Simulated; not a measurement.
# Thickness series of a CoSi2/ZnS/NiSi2 junction, part 3 of 5

Wanted: T(E), the conductance and its decay constant for CoSi2/ZnS/NiSi2. The lower electrode is CoSi2 fluorite(111), the upper one NiSi2 fluorite(111); the barrier is ZnS wurtzite(0001) (whole bilayers). In the first transport cell, after relaxation, the nearest pair of electrode and barrier is Si–S at 2.31 Å, along the normal, at the lower face and Si–Zn at 2.47 Å, along the normal, at the upper one. All share a net of side 3.82 Å, which strains the lower electrode by +0.8 %, the upper one by -0.5 % and the barrier by -0.8 %, against typed lattice constants near PBE's. The first steps treat the bulk electrodes alone.

PBE DFT, plane waves, PAW files (the session's first sound run).

So far. Step 4 (Relaxation): The largest force component on a free atom ends at 0.026 eV/Å. The work functions of the outer faces are 5.39 and 4.97 eV.

**5. T(E) of the junction**

This step: PBE DFT, plane waves, PAW files; ballistic transmission by layer matching between semi-infinite leads.

System of this step: CoSi2/ZnS/NiSi2. The cell holds 55 atoms: 9 Co, 34 Si, 2 S, 2 Zn and 8 Ni. Its edges and angles: a = 3.820 Å, b = 3.820 Å, c = 73.606 Å, α = 90.0°, β = 90.0°, γ = 120.0°. Regions: left electrode, 26 atoms (9 Co and 17 Si); barrier, 4 atoms (2 S and 2 Zn); right electrode, 25 atoms (17 Si and 8 Ni). Vacuum lies along c.

The relaxed core is set between ideal electrode layers (this cell holds 4 atomic planes between the electrodes; where that differs from the relaxed slab, whole periods were copied in or cut out without a new relaxation), which the solver continues as semi-infinite leads. A wide energy window on a coarse mesh (12×12) shows where the Fermi level lies against the barrier's bands; the projected density of states shows how far the metals' states reach in.

input.yaml reads:

```yaml
crystal:
  lattice:
    - [3.82, 0.0, 0.0]
    - [-1.91, 3.3082170425, 0.0]
    - [0.0, 0.0, 73.6057292302]
  atoms:
    - { symbol: Co, position: [0.66666667, 0.33333333, 0.0951012927] }
    - { symbol: Si, position: [0.0, 0.0, 0.1053678992] }
    - { symbol: Si, position: [0.66666667, 0.33333333, 0.1266141245] }
    - { symbol: Co, position: [0.0, 0.0, 0.1368807309] }
    - { symbol: Si, position: [0.33333333, 0.66666667, 0.1471473374] }
    - { symbol: Si, position: [0.0, 0.0, 0.1683935627] }
    - { symbol: Co, position: [0.33333333, 0.66666667, 0.1786601692] }
    - { symbol: Si, position: [0.66666667, 0.33333333, 0.1889267757] }
    - { symbol: Si, position: [0.33333333, 0.66666667, 0.2101730009] }
    - { symbol: Co, position: [0.66666667, 0.33333333, 0.2204396074] }
    - { symbol: Si, position: [0.0, 0.0, 0.2307062139] }
    - { symbol: Si, position: [0.66666667, 0.33333333, 0.2519524392] }
    - { symbol: Co, position: [0.0, 0.0, 0.2622190457] }
    - { symbol: Si, position: [0.33333333, 0.66666667, 0.2724856521] }
    - { symbol: Si, position: [0.0, 0.0, 0.2937318774] }
    - { symbol: Co, position: [0.33333333, 0.66666667, 0.3039984839] }
    - { symbol: Si, position: [0.66666667, 0.33333333, 0.3142650904] }
    - { symbol: Si, position: [0.33333333, 0.66666667, 0.3355113157] }
    - { symbol: Co, position: [0.66666667, 0.33333333, 0.3457779222] }
    - { symbol: Si, position: [0.0, 0.0, 0.3560445286] }
    - { symbol: Si, position: [0.66666667, 0.33333333, 0.3772907539] }
    - { symbol: Co, position: [0.0, 0.0, 0.3875573604] }
    - { symbol: Si, position: [0.33333333, 0.66666667, 0.3978239669] }
    - { symbol: Si, position: [0.0, 0.0, 0.4190701922] }
    - { symbol: Co, position: [0.33333333, 0.66666667, 0.4293367986] }
    - { symbol: Si, position: [0.66666667, 0.33333333, 0.4406466764] }
    - { symbol: S, position: [0.66666667, 0.33333333, 0.4720832188] }
    - { symbol: Zn, position: [0.0, 0.0, 0.4835218427] }
    - { symbol: S, position: [0.0, 0.0, 0.515169491] }
    - { symbol: Zn, position: [0.66666667, 0.33333333, 0.5268865999] }
    - { symbol: Si, position: [0.66666667, 0.33333333, 0.560500549] }
    - { symbol: Ni, position: [0.0, 0.0, 0.5708677928] }
    - { symbol: Si, position: [0.33333333, 0.66666667, 0.5818741624] }
    - { symbol: Si, position: [0.0, 0.0, 0.6029910838] }
    - { symbol: Ni, position: [0.33333333, 0.66666667, 0.6139974533] }
    - { symbol: Si, position: [0.66666667, 0.33333333, 0.6250038229] }
    - { symbol: Si, position: [0.33333333, 0.66666667, 0.6461207443] }
    - { symbol: Ni, position: [0.66666667, 0.33333333, 0.6571271138] }
    - { symbol: Si, position: [0.0, 0.0, 0.6681334834] }
    - { symbol: Si, position: [0.66666667, 0.33333333, 0.6892504048] }
    - { symbol: Ni, position: [0.0, 0.0, 0.7002567743] }
    - { symbol: Si, position: [0.33333333, 0.66666667, 0.7112631439] }
    - { symbol: Si, position: [0.0, 0.0, 0.7323800653] }
    - { symbol: Ni, position: [0.33333333, 0.66666667, 0.7433864348] }
    - { symbol: Si, position: [0.66666667, 0.33333333, 0.7543928044] }
    - { symbol: Si, position: [0.33333333, 0.66666667, 0.7755097258] }
    - { symbol: Ni, position: [0.66666667, 0.33333333, 0.7865160953] }
    - { symbol: Si, position: [0.0, 0.0, 0.7975224649] }
    - { symbol: Si, position: [0.66666667, 0.33333333, 0.8186393863] }
    - { symbol: Ni, position: [0.0, 0.0, 0.8296457558] }
    - { symbol: Si, position: [0.33333333, 0.66666667, 0.8406521254] }
    - { symbol: Si, position: [0.0, 0.0, 0.8617690468] }
    - { symbol: Ni, position: [0.33333333, 0.66666667, 0.8727754163] }
    - { symbol: Si, position: [0.66666667, 0.33333333, 0.8837817859] }
    - { symbol: Si, position: [0.33333333, 0.66666667, 0.9048987073] }
kpoints:
  mp_grid: { grid: [8, 8, 1] }
scf:
  occupations: { method: fermi_dirac, width: 0.1 }
  max_iter: 150
hamiltonian:
  xc: pbe
output:
  transmission:
    kmesh: [12, 12]
    e_range: [-3, 3]
    de: 0.1
    leads: [[11, 14], [41, 44]]
  dos: { projected: true, e_range: [-6, 5], de: 0.05 }
  write_potential: true
  write_density: true
  volumetric_format: npy
  elf: true
```

Started as:

```sh
$ dft run input.yaml --threads 8 --pin off --max-ram 24576MiB --backend cpu --events-out ev --progress --plain --runs-dir out
```

Numbers of over 12 decimals in the logs are rounded to 6 here.

What it wrote:

```text
[...]
Crystal: 55 atoms, lattice volume = 930.184 Å³
Basis set: ecut = 420 eV, 18125 PW (Γ)
Bands: 290, of which v1, the nominal top of the filled ones, is band 235 counted from 1 (234 counted from 0)
Symmetry: 6 space group operations
[...]
k-points: 10 of 64 (time reversal used)
[...]
SCF iter   1: F=—  HF=-122932.659942 eV  |F-HF|=—  |Δ(HF+E_count)|=         —  Δρ=1.74e-2  dr2=2.74e2  ethr=1.77e-3  ⟨swp⟩=9.1  Hψ=14830  notcnv=0  defer=118
[...]
SCF iter  12: F=-122932.075062 eV  HF=-122932.075062 eV  |F-HF|=8.06e-8  |Δ(HF+E_count)|=   5.78e-8  Δρ=3.00e-6  dr2=8.94e-8  ethr=2.13e-11  ⟨swp⟩=18.3  Hψ=15468  notcnv=0
SCF 1 converged in 12 iterations: F = -122932.075062 eV  dr2 = 8.94e-8
[...]
transmission: 143 of 1387 steps passed
transmission: 279 of 1387 steps passed
[...]
transmission: 1387 of 1387 steps passed
WARN: The output density's exchange-correlation potential varies sharply where the density is thin. Do not read a vacuum level from v_tot or v_xc, or from such a field of the output density. On a cell that repeats whose density bears no net charge and no dipole along the vacuum's axis use v_es (v_loc + v_h of the components); under efield.dipole_correction with no amplitude use v_es + v_field, which holds any externa [...]
SCF converged after 12 iterations
Free energy (F): -122932.075062 eV
[...]
Internal energy: -122931.402413 eV  (E = F + TS)
E sigma→0 (E₀):  -122931.738737 eV
Entropy (-TS):   -0.672649 eV (-12.230 meV/atom)
Fermi energy:    8.945665 eV
[...]
--- Band table (eV; the first three rows and the last of 10) ---
  k-point 0: bands = [... 231 lower, 10.2098, 10.2278, 10.4291, 10.4291, 10.4517, 10.5784, 10.6257, 10.6257, ... 51 higher]
  k-point 1: bands = [... 231 lower, 9.7898, 9.8758, 9.8955, 9.9340, 10.0367, 10.1319, 10.1599, 10.2988, ... 51 higher]
  k-point 2: bands = [... 231 lower, 8.9968, 9.0733, 9.0805, 9.1203, 9.3116, 9.4742, 9.5065, 9.5312, ... 51 higher]
  k-point 9: bands = [... 231 lower, 8.2383, 8.2541, 8.3245, 8.3718, 8.4296, 8.4525, 8.4860, 8.5150, ... 51 higher]
--- Transmission ---
  basis      : 109 plane waves across, 73 finite elements along
  points     : 19, standing for a mesh of 12 x 12
  energies   : 61 from -3.000000 to 3.000000 eV about the Fermi level, 0.100000 eV apart; the leads are filled to 0.000000 eV, and channels, transmission and decay are at 0.000000 eV
  crystal 0  : Si2Co1, at the sites [11, 14], period 3.0752 Å, over 25.63 Å; its Hamiltonian steps by up to 5.6 meV
    offset         : up to 0.0000 Å between an atom of the period and one for which it stands
    channels       : 1.270833e0 a spin
    conductance    : none, the energies end too early or step too widely for 300 K: set another output.transmission.e_range or a lower de, or, where they end at an eighth of basis.ecutwfc, a higher one
    slowest decay  : 0.1304 /Å at (0.4167, 0.0833)
  crystal 1  : Si2Ni1, at the sites [41, 44], period 3.1746 Å, over 25.40 Å; its Hamiltonian steps by up to 7.4 meV
[...]
channels       : 1.076389e0 a spin
[...]
slowest decay  : 0.0715 /Å at (0.2500, 0.1667)
  junction   : crystal 0 to crystal 1, 20.84 to 53.13 Å
    transmission   : 1.211199e-1 a spin
[...]
```

The job ended after 4.1 min (8 threads of Arm Neoverse V1, shared host; peak memory 9.9 GiB; 30 min of CPU time).

The column dr2 measures how far the density is from self-consistency, as an energy; F and HF (Harris–Foulkes) agree once it is small.

This step gave:

| Property | Result |
| --- | --- |
| free energy | -122932.0751 eV |
| Fermi energy | 8.946 eV |
| level to which the leads are filled | 0 eV from the Fermi level |
| transmission at the Fermi level (a spin, zone mean) | 0.1211 |
| channels of the lower lead | 1.271 |
| channels of the upper lead | 1.076 |
| potential step in the lower lead | 5.6 meV |
| potential step in the upper lead | 7.4 meV |

One spin. The transmission, zone mean by energy, zero at the Fermi level:

```tsv
energy (eV)	transmission, zone mean
-3.00	0.303
-2.90	0.331
-2.80	0.180
-2.60	0.0963
-2.50	0.147
-2.40	0.110
-2.20	0.0931
-2.00	0.145
-1.90	0.213
-1.80	0.151
-1.60	0.0673
-1.40	0.136
-1.30	0.0408
-1.10	0.0642
-0.90	0.0788
-0.70	0.0355
-0.50	0.0359
-0.30	0.0229
-0.10	0.0347
0.00	0.121
0.10	0.0504
0.30	0.0416
0.50	0.0477
0.70	0.0304
0.90	0.0193
1.10	0.0347
1.30	0.0198
1.60	0.0344
1.80	0.00762
2.00	0.0875
2.20	0.295
2.40	0.403
2.50	0.477
2.60	0.418
2.80	0.313
3.00	0.219
```

One spin. The open channels, zone mean by energy, zero at the Fermi level:

```tsv
energy (eV)	lower lead	upper lead
-3.00	1.52	1.15
-2.70	1.27	1.42
-2.40	1.23	1.67
-2.10	1.34	1.80
-1.90	1.66	1.76
-1.60	2.19	1.63
-1.30	1.49	1.33
-1.00	1.63	1.02
-0.70	1.80	0.938
-0.40	1.83	0.639
-0.10	1.35	0.993
0.00	1.27	1.08
0.10	1.23	1.12
0.40	1.02	1.41
0.70	0.861	1.76
1.00	0.556	2.13
1.30	0.597	1.55
1.60	0.799	0.944
1.90	1.13	0.903
2.10	1.47	2.45
2.40	1.97	2.92
2.70	1.5	3.21
3.00	0.708	2.67
```

Transmission over k1 and k2. At 0.0000 eV from the Fermi level; zeros and values more than six decades under the largest are shown at that floor.

log10 of the mean of each cell; the least values stand at a floor. Values, 12 rows by 12 columns:
```
-6.1 -1.3 -0.1 -6.1 -6.1 -0.1 -1.3 -6.1 -6.1 -6.1 -6.1 -6.1
-3.4 -0.1 -1.0 -1.6 -0.6 -1.6 -1.0 -0.1 -3.4 -6.1 -6.1 -6.1
-6.1 -6.1 -1.6 -1.5 -2.3 -2.3 -1.5 -1.6 -6.1 -6.1 -6.1 -6.1
-3.4 -6.1 -0.6 -2.3 -0.9 -0.3 -0.9 -2.3 -0.6 -6.1 -3.4 -6.1
-6.1 -0.1 -1.6 -2.3 -0.3 -0.7 -0.7 -0.3 -2.3 -1.6 -0.1 -6.1
-6.1 -1.3 -1.0 -1.5 -0.9 -0.7 -4.3 -0.7 -0.9 -1.5 -1.0 -1.3
-6.1 -6.1 -0.1 -1.6 -2.3 -0.3 -0.7 -0.7 -0.3 -2.3 -1.6 -0.1
-3.4 -6.1 -3.4 -6.1 -0.6 -2.3 -0.9 -0.3 -0.9 -2.3 -0.6 -6.1
-6.1 -6.1 -6.1 -6.1 -6.1 -1.6 -1.5 -2.3 -2.3 -1.5 -1.6 -6.1
-3.4 -6.1 -6.1 -6.1 -3.4 -0.1 -1.0 -1.6 -0.6 -1.6 -1.0 -0.1
-6.1 -6.1 -6.1 -6.1 -6.1 -6.1 -1.3 -0.1 -6.1 -6.1 -0.1 -1.3
-6.1 -6.1 -3.4 -6.1 -3.4 -6.1 -6.1 -6.1 -3.4 -6.1 -3.4 -6.1
```
Columns: k1 (b1) from -0.5 to 0.417; rows upwards: k2 (b2) from -0.5 to 0.417.

Open channels of the lower lead over k1 and k2. At 0.0000 eV from the Fermi level.

Ten even steps from '0' (0.00) to '9' (3.00):
```
033333300000
336636633000
336666663300
333699963330
036699996630
036699999663
003669999663
303336999633
300336666663
300033663663
000000333333
003330003330
```
Columns: k1 (b1) from -0.5 to 0.417; rows upwards: k2 (b2) from -0.5 to 0.417.

Open channels of the upper lead over k1 and k2. At 0.0000 eV from the Fermi level.

Values, 12 rows by 12 columns:
```
1.00 1.00 1.00 0.00 0.00 1.00 1.00 1.00 1.00 0.00 0.00 1.00
1.00 1.00 1.00 2.00 1.00 2.00 1.00 1.00 1.00 0.00 0.00 0.00
0.00 0.00 2.00 3.00 1.00 1.00 3.00 2.00 0.00 0.00 0.00 0.00
1.00 0.00 1.00 1.00 3.00 1.00 3.00 1.00 1.00 0.00 1.00 1.00
1.00 1.00 2.00 1.00 1.00 2.00 2.00 1.00 1.00 2.00 1.00 1.00
1.00 1.00 1.00 3.00 3.00 2.00 2.00 2.00 3.00 3.00 1.00 1.00
1.00 1.00 1.00 2.00 1.00 1.00 2.00 2.00 1.00 1.00 2.00 1.00
1.00 1.00 1.00 0.00 1.00 1.00 3.00 1.00 3.00 1.00 1.00 0.00
0.00 0.00 0.00 0.00 0.00 2.00 3.00 1.00 1.00 3.00 2.00 0.00
1.00 0.00 0.00 0.00 1.00 1.00 1.00 2.00 1.00 2.00 1.00 1.00
1.00 1.00 0.00 0.00 1.00 1.00 1.00 1.00 0.00 0.00 1.00 1.00
1.00 1.00 1.00 0.00 1.00 1.00 1.00 1.00 1.00 0.00 1.00 1.00
```
Columns: k1 (b1) from -0.5 to 0.417; rows upwards: k2 (b2) from -0.5 to 0.417.

Projected DOS an atom over height of the atomic layer and energy from the Fermi level. Layers: Co Si Si Co Si Si Co Si Si Co Si Si Co Si Si Co Si Si Co Si Si Co Si Si Co Si S Zn S Zn Si Ni Si Si Ni Si Si Ni Si Si Ni Si Si Ni Si Si Ni Si Si Ni Si Si Ni Si Si; projections on atoms miss part of the total, and the computed bands can run out at the top of the range; a column is the mean of 4 neighbouring layers, the last of those left over.

Ten even steps from '_' (0.07 states/eV) to '@' (2.83 states/eV), each cell a mean:
```
____________________________
__....__....____..________..
__......::....__....__......
..______________....__......
....______....__............
::............__............
....__..________________....
________________....__......
________________..........__
..________________________..
--............______________
**::::--::..::______________
##::::++::::==....______..::
++====%%====--::..........::
::::::--::....==....::....::
::....::......++::::==::::--
::....::....::==++++@@++++**
::----------::..::::==::::--
................::::--::::::
__..............----==----::
______________....::::::....
____________..____........__
```
Columns: height of the atomic layer (Å) from 8.54 to 65.3 (not evenly spaced); rows upwards: energy from the Fermi level (eV) from -6 to 5.

ELF in the ca plane at fractional y = 0.000, with atoms of Si and Co and Zn and S and Ni within 0.2 Å of it. It is the smooth field of the valence electrons, not physical close to the nuclei.

Values, 6 rows by 16 columns, each cell a mean:
```
0.41 0.55 0.37 0.45 0.53 0.38 0.41 0.09 0.07 0.13 0.08 0.62 0.57 0.63 0.08 0.21
0.60 0.49 0.37 0.34 0.47 0.59 0.51 0.34 0.19 0.36 0.18 0.40 0.73 0.40 0.16 0.41
0.32 0.32 0.53 0.58 0.34 0.31 0.48 0.57 0.37 0.69 0.26 0.07 0.20 0.17 0.31 0.52
0.39 0.36 0.52 0.55 0.38 0.38 0.49 0.53 0.33 0.63 0.23 0.13 0.33 0.20 0.27 0.51
0.62 0.53 0.30 0.28 0.51 0.60 0.50 0.24 0.13 0.25 0.16 0.50 0.80 0.51 0.12 0.33
0.34 0.54 0.45 0.57 0.53 0.32 0.34 0.06 0.06 0.11 0.05 0.63 0.37 0.64 0.07 0.19
```
Columns run along c (16.0 Å, from fractional 0.35 to 0.57 of the cell), rows up along a (3.8 Å). Atoms in or near the plane, at fractional coordinates: Si at (0.36, 0.00), Co at (0.39, 0.00), Si at (0.42, 0.00), Zn at (0.48, 0.00), S at (0.52, 0.00).

Electrostatic potential energy in the ca plane at fractional y = 0.000, with atoms of Si and Co and Zn and S and Ni within 0.2 Å of it. With pseudopotentials it is smooth inside the atoms' cores, unlike the true potential.

Ten even steps from '0' (-48 eV) to '9' (13 eV), each cell a mean:
```
87300278510158999999963225873333799999840016
89743689854579999999985457997446999999974358
99988999988899999999998889999889999999998889
99999999999999999999999999999999999999999999
98899889999988889999999999999999999999889988
98899889999998899999999999999999999999989998
99999999999999999999999999999999999999999999
99876899876789999999997678998778999999987679
88511488631268999999974346885335899999961037
87200168500048999999852125873443799999830005
```
Columns run along c (16.0 Å, from fractional 0.37 to 0.59 of the cell; values clipped at the 3rd and 97th percentile), rows up along a (3.8 Å). Atoms in or near the plane, at fractional coordinates: Co at (0.39, 0.00), Si at (0.42, 0.00), Zn at (0.48, 0.00), S at (0.52, 0.00), Ni at (0.57, 0.00).

Valence density in the ca plane at fractional y = 0.000, with atoms of Si and Co and Zn and S and Ni within 0.2 Å of it. It is the smooth field of the valence electrons, not physical close to the nuclei.

Ten steps, logarithmic in the rise over the least value, from '0' (0 e/Å³) to '9' (35 e/Å³), each cell a mean:
```
00000000000000000011101112588521110111000000
00000000000000000001111111244211111111000000
00000000000000000001111111111111111111100001
00000000000000000001110001111110001111111111
00000000000000000001100001111110001111111111
00000000000000000001100001111110001111111111
00000000000000000001111011111111111111110011
00000000000000000001111111122111111111000001
00000000000000000001111111366421111111000000
00000000000000000011100112599621100011000000
```
Columns run along c (16.0 Å, from fractional 0.00 to 0.22 of the cell), rows up along a (3.8 Å). Atoms in or near the plane, at fractional coordinates: Si at (0.11, 0.00), Co at (0.14, 0.00), Si at (0.17, 0.00).

At the Fermi level the transmission is 0.12, as a zone mean for one spin on this coarse mesh. At the Fermi level the layers of this cell's barrier hold from 0.041 to 0.16 states an eV and atom. In the worse lead the potential repeats within 7.4 meV, which the program lets pass.

(Part 3 of 5 ends here.)

[Logs are printed without paths, hosts, clocks, repeated set-up lines and the standing remarks that a program may print on its own settings, such as how far it seeks lower states.]

[Hosts, paths, dates, database ids (printed as entryN), source tags and the programs' standing remarks are cut or masked in the printed files.]
